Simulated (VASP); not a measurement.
Crystal: Ta2Rh.

```
Ta Rh
1.0
     4.03333    0.00000    0.00000
     0.00000    4.03333    0.00000
     0.00000    0.00000    2.65698
Ta Rh
2 1
Direct
  0.00000 0.50000 0.50000
  0.50000 0.00000 0.50000
  0.00000 0.00000 0.00000
```

The cell was built by a generator and needn't be a form met in nature.

- Program: VASP 6.6.1
- Task: relaxation of cell and atoms
- Functional: PBE
- Potentials or basis: VASP PAW PBE potentials, release 64 (Ta_pv, Rh_pv)
- Cutoff: 600 eV
- k mesh: 7 × 7 × 10
- Occupations: methfessel-paxton, width 0.1 eV
- Spin: no spin polarisation

At the start: pressure 106.0 GPa; volume 14.41 Å³/atom.

Q: How do energy, volume and symmetry change on relaxing?

A: Over 28 steps the energy falls by 1336.8 meV/atom and the volume is 19.49 Å³/atom (+35.3 %); space group P4/mmm (No. 123, to 0.05 Å).

The path:
| step | energy change (eV) | largest force (eV/Å) | pressure (GPa) | volume (Å³) |
| --- | --- | --- | --- | --- |
| 1 | 0.0000 | 0.0000 | 106.00 | 43.22 |
| 2 | 7.8493 | 0.0000 | -21.49 | 134.42 |
| 3 | -3.6455 | 0.0000 | -14.39 | 64.54 |
| 4 | -3.8995 | 0.0000 | -5.60 | 60.56 |
| 5 | -3.9338 | 0.0000 | 0.33 | 58.51 |
| 6 | -3.9335 | 0.0000 | -0.73 | 58.85 |
| 7 | -3.9380 | 0.0000 | 1.24 | 58.21 |
| 8 | -3.9381 | 0.0000 | 1.78 | 58.04 |
| 9 | -3.9400 | 0.0000 | 1.93 | 58.00 |
| 10 | -3.9463 | 0.0000 | 2.35 | 57.85 |
| 11 | -3.9588 | 0.0000 | 3.26 | 57.56 |
| 12 | -3.9730 | 0.0000 | 5.36 | 56.92 |
| 13 | -3.9045 | 0.0000 | 10.49 | 55.50 |
| 14 | -3.9730 | 0.0000 | 6.01 | 56.74 |
| 15 | -3.9760 | 0.0000 | 5.89 | 56.76 |
| 16 | -3.9829 | 0.0000 | 5.51 | 56.85 |
| 17 | -3.9865 | 0.0000 | 4.82 | 56.99 |
| 18 | -3.9918 | 0.0000 | 4.21 | 57.17 |
| 19 | -4.0036 | 0.0000 | 2.42 | 57.69 |
| 20 | -4.0095 | 0.0000 | -0.92 | 58.75 |
| 21 | -4.0102 | 0.0000 | -0.12 | 58.49 |
| 22 | -4.0102 | 0.0000 | -0.03 | 58.46 |
| 23 | -4.0102 | 0.0000 | -0.02 | 58.46 |
| 24 | -4.0103 | 0.0000 | 0.00 | 58.46 |
| 25 | -4.0104 | 0.0000 | 0.02 | 58.45 |
| 26 | -4.0104 | 0.0000 | 0.07 | 58.44 |
| 27 | -4.0104 | 0.0000 | 0.06 | 58.44 |
| 28 | -4.0104 | 0.0000 | -0.02 | 58.46 |

Final structure:
```
Ta Rh
1.0
     4.27363    0.00000    0.00000
     0.00000    4.27363    0.00000
     0.00000    0.00000    3.20108
Ta Rh
2 1
Direct
  0.00000 0.50000 0.50000
  0.50000 0.00000 0.50000
  0.00000 0.00000 0.00000
```

Caveat: the volume moved by over 15 % at a fixed basis, so the end points are rough.

The PBE cell relaxation behind this (3 atoms in its input) took 17 min on one MPI rank of Intel Xeon Platinum 8259CL (Skylake/Cascade Lake). The command was `mpirun -np 1 vasp_std > vasp.out`. The host was shared, so the time is rough.
